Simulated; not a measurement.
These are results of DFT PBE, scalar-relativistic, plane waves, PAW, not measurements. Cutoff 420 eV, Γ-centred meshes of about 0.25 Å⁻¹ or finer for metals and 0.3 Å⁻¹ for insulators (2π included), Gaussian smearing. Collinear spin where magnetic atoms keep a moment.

Temperature and zero-point effects are left out.

Two relaxed structures of CrC5:

1. (ferromagnetic moments up to 0.5 μB)

```
Cr C
1.0
     2.49494    0.00000    0.00000
    -1.24747    2.16068    0.00000
     0.00000    0.00000   22.54489
Cr C
2 10
Cartesian
  1.2475 0.7202 12.3087
  0.0000 1.4405 10.2361
  0.0000 0.0000 18.3470
  1.2475 0.7202 18.3467
  0.0000 1.4405 0.0002
  1.2475 0.7202 22.5446
  0.0000 0.0000 4.1979
  0.0000 1.4405 4.1982
  0.0000 0.0000 14.2806
  0.0000 1.4405 14.2708
  0.0000 0.0000 8.2643
  1.2475 0.7202 8.2741
```

2. (no moments)

```
Cr C
1.0
     4.68591    0.00000    0.00000
    -2.34295    4.05811    0.00000
     0.00000    0.00000    3.01671
Cr C
1 5
Direct
  0.00000 0.00000 0.00000
  0.33333 0.66667 0.00000
  0.38988 0.00000 0.00000
  0.66667 0.33333 0.00000
  0.61012 0.61012 0.00000
  0.00000 0.38988 0.00000
```

Question: Which form is favoured at zero pressure, and by what margin per atom?

Answer: Cell 1 is lower, by 0.66 eV/atom. Cell 1 has space group P-3m1 (No. 164), 10.1 Å³/atom and no gap on its mesh; cell 2 has space group P-62m (No. 189), 9.6 Å³/atom and no gap. Counting C atoms around Cr (those within 1.25 times the shortest such distance or 1.15 times the sum of covalent radii, 1.27 where that leaves under three), cell 1 has Cr 6 and cell 2 has Cr 3. Cell 1 and cell 2 both hold C–C nets. Their magnetic states differ too, which can make part of the margin. Even the lower one lies +0.24 eV/atom against the reference forms of the elements (uncorrected), so neither is stable at this level. Both come from trial cells of a structure search, whose lowest cell (P1, 10.4 Å³/atom) lies 89 meV/atom below the lower of the two.

No dispersion correction is applied, so the spacing and binding between layers, chains or molecules are poorly described (P-3m1), and this can change margins and order among such cells. Trial moments fell under 0.15 μB along the way in P-62m; another start might hold them. With atoms moved at random, cell 1 (by 89 meV/atom) fell into a lower structure. Cell 2 had no clear such test and can be a saddle point. Some structure types and database cells were kept out of the candidates from the start, so a known form may be missing.

Wall time of the runs, where recorded: PBE cell relaxation (4 runs, 6 to 12 atoms), 13 s to 5 min each on 1 to 4 threads; PBE phonon run, 4.9 min on 3 threads. They ran on Intel Xeon 6975P-C (Granite Rapids). Launch command of the longest: `dft run input.yaml --threads 1 --pin off --max-ram 2560MiB --backend cpu --events-out ev --progress --plain --runs-dir out`. Each time covers all that its run computed. The hosts were shared, and the program was a development build.
